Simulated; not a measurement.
Theory: DFT PBE, scalar-relativistic, plane waves, PAW. Settings: cutoff 420 eV, Γ-centred meshes spaced at most about 0.3 Å⁻¹, and about 0.25 Å⁻¹ or finer for metals (2π included), Gaussian smearing. No spin polarisation.

All energies are static (0 K, no zero-point motion).

Question: Which of these relaxed structures of Si3BTe2 is the lowest in energy?
1.

Space group P4/mmm (No. 123). a = 2.991 Å, b = 2.991 Å, c = 13.384 Å, α = 90.00°, β = 90.00°, γ = 90.00°
```tsv
atom	site	symmetry	x	y	z
Si	2h	4mm	0.5000	0.5000	0.0879
Si	1d	4/mmm	0.5000	0.5000	0.5000
B	1a	4/mmm	0.0000	0.0000	0.0000
Te	2g	4mm	0.0000	0.0000	0.3235
```

2.

Space group P4mm (No. 99). a = 3.132 Å, b = 3.132 Å, c = 12.668 Å, α = 90.00°, β = 90.00°, γ = 90.00°
| atom | site | symmetry | x | y | z |
| --- | --- | --- | --- | --- | --- |
| Si | 1a | 4mm | 0.0000 | 0.0000 | 0.7023 |
| Si | 1a | 4mm | 0.0000 | 0.0000 | 0.2437 |
| Si | 1b | 4mm | 0.5000 | 0.5000 | 0.7877 |
| B | 1b | 4mm | 0.5000 | 0.5000 | 0.2764 |
| Te | 1a | 4mm | 0.0000 | 0.0000 | 0.0360 |
| Te | 1b | 4mm | 0.5000 | 0.5000 | 0.4540 |

Answer: 2. The other, cell 1, lies 279 meV/atom higher. Counting all near atoms (for each partner element, those within 1.25 times its shortest distance or 1.15 times the sum of covalent radii, where it is the nearest in units of that sum or under 1.3; a plus sign parts groups by distance over the sum of covalent radii; the shortest distance is added where it exceeds 1.18 times the sum of covalent radii; a slash parts the counts of unlike sites): cell 2 has Si 4/5, B 1+4, Te 5; cell 1 has Si 1+4/8 from 3.2 Å, B 8 from 2.4 Å, Te 4+4+4. Cell 2 holds Si–Si nets (shortest 2.47 Å); cell 1 holds Si–Si pairs (shortest 2.35 Å) and Te–Te nets (shortest 2.99 Å). Both come from invented guesses. The lowest form computed isn't among them: it has space group Pmm2 (No. 25), 24.8 Å³/atom and lies 0.49 eV/atom below the best shown. Even the lowest of the cells shown lies +0.54 eV/atom against the elements.

Weakly bound directions are ill-defined at this level, which has no dispersion term (P4mm, P4/mmm), and this can change margins and order among such cells. These runs have no spin–orbit coupling, which can matter for Te. In P4mm, P4/mmm an odd number of electrons in the primitive cell allows no gap without spin; a larger cell or a magnetic state could open one. Cells relaxed within their symmetry can be saddle points. Some candidate types were left out of the draw beforehand, so a known form may be missing.
